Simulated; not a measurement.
Computed with an electronic-structure code, DFT PBE, scalar-relativistic, plane waves, PAW. All cells share a 420 eV cutoff and Γ-centred k meshes spaced at most about 0.3 Å⁻¹ (about 0.25 or finer for metals, 2π included). No spin polarisation.

Temperature and zero-point effects are left out.

Task: Which of these relaxed structures of ZnSn2N2 is the lowest in energy?
A.

```xyz
5
Lattice="3.3502 0.0000 0.0000 0.0000 3.3502 0.0000 0.0000 0.0000 8.0836" Properties=species:S:1:pos:R:3 pbc="T T T"
Zn    0.0000    0.0000    0.0000
Sn    1.6751    1.6751    5.6255
Sn    1.6751    1.6751    2.4582
N     1.6751    0.0000    1.1663
N     0.0000    1.6751    6.9174
```

B.

```xyz
10
Lattice="5.3234 0.0000 0.0000 0.0000 6.7300 0.0000 -2.4671 0.0000 5.2158" Properties=species:S:1:pos:R:3 pbc="T T T"
Zn    2.8098    3.3650    0.9915
Zn    1.7160    0.0000    2.0440
Sn   -2.0966    3.3650    5.1497
Sn    2.8519    0.0000    5.1898
Sn   -0.5372    1.6618    2.7376
Sn   -0.5372    5.0681    2.7376
N     3.4426    3.3650    3.0078
N     3.3260    0.0000    3.1066
N     4.3184    4.8939    0.5573
N     4.3184    1.8361    0.5573
```

C.

```xyz
5
Lattice="3.1869 -6.3519 0.0000 3.1869 6.3519 0.0000 0.0000 0.0000 3.0279" Properties=species:S:1:pos:R:3 pbc="T T T"
Zn    3.1869    0.0000    0.0000
Sn    3.1869   -2.7396    0.0000
Sn    3.1869    2.7396    0.0000
N     5.8200    0.0000    0.0000
N     0.5537    0.0000    0.0000
```

Result: A. The next of these, C, lies 20 meV/atom higher. Forms: A P-4m2; C Cmmm; B Pm. Counting N atoms around Sn and Zn (those within 1.25 times the shortest such distance or 1.15 times the sum of covalent radii, 1.27 where that leaves under three; the shortest distance is added where it exceeds 1.18 times the sum of covalent radii; a slash parts the counts of unlike sites): A has Zn 4, Sn 2; C has Zn 2 from 2.6 Å, Sn 4 from 3.7 Å; B has Zn 1/3, Sn 3. C holds N–N pairs as short as in free N₂ molecules (shortest 1.11 Å) (bonds between like non-metal atoms; other contacts aren't counted). Origin: A, reached from a Materials Project cell; B, invented, then shaken at random and relaxed again; C, invented. Shaken at random and relaxed again, A falls into a cell with space group C2 (No. 5), 30 meV/atom lower, so it is a saddle point or a shallow minimum. The lowest form computed isn't among them: it has space group R-3m (No. 166), 19.2 Å³/atom and lies 36 meV/atom below the best shown. Even the lowest of the cells shown lies +0.28 eV/atom against the elements.

For metals, differences of a few meV/atom aren't resolved. Cells without such a test can be saddle points. Some structure types and database cells were kept out of the candidates from the start, so a known form may be missing.
